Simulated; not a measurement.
All numbers below come from an electronic-structure code, DFT PBE, scalar-relativistic, plane waves, PAW. All cells share a 420 eV cutoff and Γ-centred k meshes spaced about 0.3 Å⁻¹ or finer (0.25 for metals, 2π included). Collinear spin where magnetic atoms keep a moment.

All energies are static (0 K, no zero-point motion).

Compare these two cells of NiF4, each relaxed at this level.

1. (ferromagnetic moments up to 0.7 μB)

```
CELL_PARAMETERS angstrom
3.04332 -4.19698 0.00000
3.04332 4.19698 0.00000
0.00000 0.00000 2.92856
ATOMIC_POSITIONS crystal
Ni 0.00000 0.00000 0.00000
F 0.79266 0.20734 0.00000
F 0.20734 0.79266 0.00000
F 0.19906 0.19906 0.50000
F 0.80095 0.80095 0.50000
```

2. (ferromagnetic moments up to 0.5 μB)

```
CELL_PARAMETERS angstrom
-1.88878 1.88878 4.66077
1.88878 -1.88878 4.66077
1.88878 1.88878 -4.66077
ATOMIC_POSITIONS crystal
Ni 0.00000 0.00000 0.00000
F 0.00000 0.50000 0.50000
F 0.50000 0.00000 0.50000
F 0.81403 0.81403 0.00000
F 0.18597 0.18597 0.00000
```

Question: Which would you expect to be lower, and how large is the difference?

Answer: Cell 1 is lower, by 49 meV/atom. Cell 1 has space group Cmmm (No. 65), 15.0 Å³/atom and no gap on its mesh; cell 2 has space group I4/mmm (No. 139), 13.3 Å³/atom and no gap. Counting F atoms around Ni (those within 1.25 times the shortest such distance or 1.15 times the sum of covalent radii; a plus sign parts nearer from farther groups), cell 1 has Ni 2+4 and cell 2 has Ni 6. In cell 1, around Ni lie 2 F at 1.74 Å and 4 F at 1.90 Å; around F on a site of symmetry m2m lies 1 Ni at 1.74 Å; around F on a site of symmetry 2mm lie 2 Ni at 1.90 Å. In cell 2, Ni is surrounded by 2 F at 1.73 Å and 4 F at 1.89 Å; F on a site of symmetry mmm has 2 Ni at 1.89 Å; F on a site of symmetry 4mm is surrounded by 1 Ni at 1.73 Å. Both come from trial cells of a structure search.

No dispersion correction is applied, so the spacing and binding between layers, chains or molecules are poorly described (Cmmm, I4/mmm), and this can change margins and order among such cells. No Hubbard U is applied to the open shell of Ni. The magnetic state reached may not be the lowest. In such compounds a missing gap is often an artefact of a semilocal functional without U, since the open shell pins the Fermi level. Cell 1 has imaginary phonons (to 700i cm⁻¹), so it is a saddle point at this level. Other cells relaxed within their symmetry can be saddle points. Some structure types and database cells were kept out of the candidates from the start, so a known form may be missing.

Wall times, where recorded: PBE cell relaxation (2 runs, 5 atoms), 32 s to 8.8 min each on 1 to 4 threads; PBE phonon run, 29 min on 3 threads. They ran on Arm Neoverse V1. Launch command of the longest: `dft run input.yaml --threads 3 --pin off --max-ram 7680MiB --backend cpu --events-out ev --progress --plain --runs-dir out`. Each time covers all that its run computed. The hosts were shared with other jobs. The program was a development build.
